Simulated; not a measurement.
Method: DFT PBE, scalar-relativistic, plane waves, PAW. Settings: cutoff 420 eV, Γ-centred meshes spaced at most about 0.3 Å⁻¹, and about 0.25 Å⁻¹ or finer for metals (2π included), Gaussian smearing. No spin polarisation.

All energies are static (0 K, no zero-point motion).

Question: Which of these relaxed structures of Zr2Si4GePd is the lowest in energy?
A.

```xyz
8
Lattice="3.7749 0.0000 0.0000 0.0000 1.8381 10.1333 0.0000 -1.8381 10.1333" Properties=species:S:1:pos:R:3 pbc="T T T"
Zr    0.0000    0.0000   18.9096
Zr    1.8875    0.0000    1.6797
Si    0.0000    0.0000    4.8402
Si    1.8875    0.0000   14.9101
Si    0.0000    0.0000   10.9623
Si    1.8875    0.0000    9.5283
Ge    1.8875    0.0000    6.9000
Pd    0.0000    0.0000   13.3358
```

B.

```xyz
8
Lattice="3.8808 0.0000 0.0000 0.0000 3.8808 0.0000 0.0000 0.0000 8.8148" Properties=species:S:1:pos:R:3 pbc="T T T"
Zr    1.9404    1.9404    4.4074
Zr    0.0000    0.0000    0.0000
Si    0.0000    1.9404    6.7023
Si    1.9404    0.0000    6.7023
Si    0.0000    1.9404    2.1126
Si    1.9404    0.0000    2.1126
Ge    0.0000    0.0000    4.4074
Pd    1.9404    1.9404    0.0000
```

C.

```xyz
8
Lattice="4.8866 0.0000 0.0000 0.0000 4.8866 0.0000 0.0000 0.0000 5.6148" Properties=species:S:1:pos:R:3 pbc="T T T"
Zr    2.4433    2.4433    2.8074
Zr    0.0000    0.0000    2.8074
Si    0.0000    2.4433    1.2286
Si    2.4433    0.0000    1.2286
Si    0.0000    2.4433    4.3862
Si    2.4433    0.0000    4.3862
Ge    2.4433    2.4433    0.0000
Pd    0.0000    0.0000    0.0000
```

D.

```xyz
8
Lattice="-2.9832 2.9832 3.7299 2.9832 -2.9832 3.7299 2.9832 2.9832 -3.7299" Properties=species:S:1:pos:R:3 pbc="T T T"
Zr    0.0000    2.9832    0.0000
Zr    2.9832    0.0000    0.0000
Si   -1.2030    1.2030    5.6008
Si    1.2030   -1.2030    5.6008
Si    1.7802    1.7802   -1.8709
Si    1.2030    1.2030    1.8591
Ge    0.0000    0.0000    3.7299
Pd    0.0000    0.0000    0.0000
```

Answer: D. The next of these, A, lies 18 meV/atom higher. Forms: D I-42m; A Amm2; B P4/mmm; C P4/mmm. Counting Pd, Si or Zr atoms around Ge (for each partner element, those within 1.25 times its shortest distance or 1.15 times the sum of covalent radii, where it is the nearest in units of that sum or under 1.3; a plus sign parts groups by distance over the sum of covalent radii): D has Ge 8+4; A has Ge 9; B has Ge 4; C has Ge 2+8. A holds Si–Si chains (shortest 2.37 Å); C holds Si–Si pairs (shortest 2.46 Å) (bonds between like non-metal atoms; other contacts aren't counted). All come from invented guesses. The lowest form computed isn't among them: it has space group Pmmn (No. 59), 17.3 Å³/atom and lies 29 meV/atom below the best shown.

The k mesh leaves some 4 meV/atom of noise in the energy of each metallic cell. Cells relaxed within their symmetry can be saddle points. Some types were kept out of the candidates beforehand, so the set may lack a known form.
